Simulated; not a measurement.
## Structure search for MnAlC4N4

All numbers below come from DFT PBE, scalar-relativistic, plane waves, PAW. All cells share a 420 eV cutoff and Γ-centred k meshes spaced at most about 0.3 Å⁻¹ (about 0.25 or finer for metals, 2π included). Spin is collinear.

Energies over the elements count from the elements' standard structures at the same level (N₂ as a molecule), with no fitted energy shifts.

These are static total energies at zero pressure. Only the structures computed here compete, so a lower one can exist. Weakly bound directions are ill-defined at this level, which has no dispersion term (Cmmm), and this can change margins and order among such cells. In such compounds of Mn a zero gap at this level may well be an artefact, since no Hubbard U is applied. The reference form of C is held partly by dispersion forces, which this level lacks. Another magnetic order may lie lower.

Invented guesses were relaxed alike, and ends that match in structure, energy and magnetic state were merged. ΔE counts from the first row. Coordination counts N atoms around Al, C and Mn (those within 1.25 times the shortest such distance or 1.15 times the sum of covalent radii, 1.27 where that leaves under three; the shortest distance is added where it exceeds 1.18 times the sum of covalent radii). The ends were matched against large subsets of the Crystallography Open Database and the Materials Project, so a missing match doesn't prove that a structure is unreported.

| # | reached from | type and space group | atoms | Å³/atom | coordination | ΔE (meV/atom) | gap on mesh (eV) | moments | in databases |
| --- | --- | --- | --- | --- | --- | --- | --- | --- | --- |
| 1 | two interpenetrating cyanide-bridged diamond nets | P-43m (No. 215) | 10 | 19.2 | Mn 4 from 3.2 Å, Al 4, C 1 | 0 | 0.00 | parallel, 2.6 μB | no match |
| 2 | stacked square cyanide-bridged sheets | P4/mmm (No. 123) | 10 | 17.4 | Mn 4, Al 4 from 3.2 Å, C 1 | 193 | 0.00 | parallel, 2.3 μB | no match |
| 3 | stacked square cyanide-bridged sheets | Cmmm (No. 65) | 10 | 20.4 | Mn 4, Al 4 from 3.2 Å, C 1 | 221 | 0.00 | parallel, 2.1 μB | no match |

The lowest: Space group P-43m (No. 215), cubic, a = 5.768 Å. Al is surrounded by 4 N at 1.84 Å; Mn is surrounded by 4 C at 1.97 Å; C is surrounded by 1 N at 1.18 Å and 1 Mn at 1.97 Å; around N lie 1 C at 1.18 Å and 1 Al at 1.84 Å. Its energy over the elements is +0.12 eV/atom. The separate elements lie lower, so it is unstable against them. An observed structure of this formula, if there is one, may be missing.

```
Al Mn C N
1.0
     5.76839    0.00000    0.00000
     0.00000    5.76839    0.00000
     0.00000    0.00000    5.76839
Al Mn C N
1 1 4 4
Direct
  0.50000 0.50000 0.50000
  0.00000 0.00000 0.00000
  0.19753 0.19753 0.19753
  0.19753 0.80247 0.80247
  0.80247 0.19753 0.80247
  0.80247 0.80247 0.19753
  0.31565 0.31565 0.31565
  0.31565 0.68435 0.68435
  0.68435 0.31565 0.68435
  0.68435 0.68435 0.31565
```

The second: Space group P4/mmm (No. 123), tetragonal, a = 7.187 Å, c = 3.365 Å. Around Al lie 4 C at 2.00 Å; Mn has 4 N at 1.91 Å; around C lie 1 N at 1.17 Å and 1 Al at 2.00 Å; N is surrounded by 1 C at 1.17 Å and 1 Mn at 1.91 Å. The shortest distance is 1.18 Å (C–N) in the first and 1.17 Å (C–N) in the second. Cells relaxed within their symmetry can be saddle points.

```
CELL_PARAMETERS angstrom
7.18732 0.00000 0.00000
0.00000 7.18732 0.00000
0.00000 0.00000 3.36453
ATOMIC_POSITIONS crystal
Al 0.00000 0.00000 0.00000
Mn 0.50000 0.50000 0.00000
C 0.19696 0.80304 0.00000
C 0.80304 0.19696 0.00000
C 0.19696 0.19696 0.00000
C 0.80304 0.80304 0.00000
N 0.31212 0.68788 0.00000
N 0.68788 0.31212 0.00000
N 0.31212 0.31212 0.00000
N 0.68788 0.68788 0.00000
```

Some types were kept out of the candidates beforehand, so the set may lack a known form.
